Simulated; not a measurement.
Method: DFT PBE, scalar-relativistic, plane waves, PAW. Cutoff 420 eV, Γ-centred meshes of about 0.25 Å⁻¹ or finer for metals and 0.3 Å⁻¹ for insulators (2π included), Gaussian smearing. No spin polarisation.

Temperature and zero-point effects are left out.

Two forms of Sc₂GaN₃ were relaxed alike.

A.

```
CELL_PARAMETERS angstrom
3.15641 0.00000 0.00000
-1.57820 2.73353 0.00000
0.00000 0.00000 7.57612
ATOMIC_POSITIONS crystal
Sc 0.66667 0.33333 0.32666
Sc 0.33333 0.66667 0.67334
Ga 0.00000 0.00000 0.00000
N 0.33333 0.66667 0.15808
N 0.00000 0.00000 0.50000
N 0.66667 0.33333 0.84192
```

B.

```
CELL_PARAMETERS angstrom
-1.56933 2.25432 4.65443
1.56933 -2.25432 4.65443
1.56933 2.25432 -4.65443
ATOMIC_POSITIONS crystal
Sc 0.66561 0.66561 0.00000
Sc 0.33439 0.33439 0.00000
Ga 0.00000 0.00000 0.00000
N 0.50000 0.00000 0.50000
N 0.16247 0.66247 0.50000
N 0.83753 0.33753 0.50000
```

Task: Which placement of the atoms is lower in energy, and by how much?

Result: A is lower, by 27 meV/atom. The two share one framework of sites and differ in which element sits where. A has Sc and Ga ordered on rock salt sites, space group P-3m1 (No. 164), 10.9 Å³/atom and a gap of 0.84 eV on its mesh; B has Sc and Ga ordered on rock salt sites, space group Immm (No. 71), 11.0 Å³/atom and a gap of 0.89 eV. Counting N atoms around Ga and Sc (those within 1.25 times the shortest such distance or 1.15 times the sum of covalent radii, 1.27 where that leaves under three), A and B both have Sc 6, Ga 6. In A, Sc has 6 N at 2.23–2.25 Å and 3 Ga at 3.07 Å; around Ga lie 6 N at 2.18 Å and 6 Sc at 3.07 Å; N on a site of symmetry 3m is surrounded by 3 Ga at 2.18 Å and 3 Sc at 2.23 Å; 1 more site not described. In B, around Sc lie 6 N at 2.20–2.25 Å, 7 Sc at 3.08–3.16 Å and 5 Ga at 3.11–3.15 Å; Ga has 6 N at 2.18–2.25 Å, 10 Sc at 3.11–3.15 Å and 2 Ga at 3.14 Å; N on a site of symmetry mmm has 4 Sc at 2.20 Å and 2 Ga at 2.25 Å; 1 more site not described. Both come from trial cells of a structure search.

Kohn–Sham gaps at this level usually fall short of measured ones. With atoms moved at random, A came back. B had no clear such test and can be a saddle point.

Time and hardware: of two of the runs behind this (PBE cell relaxation; inputs of 6 atoms), the shorter needed 43 s of wall time and the longer 2.1 min, on one thread of Arm Neoverse V1. Launch command: `dft run input.yaml --threads 1 --pin off --max-ram 2560MiB --backend cpu --events-out ev --progress --plain --runs-dir out`. The hosts were shared with other jobs. The program was a development build.
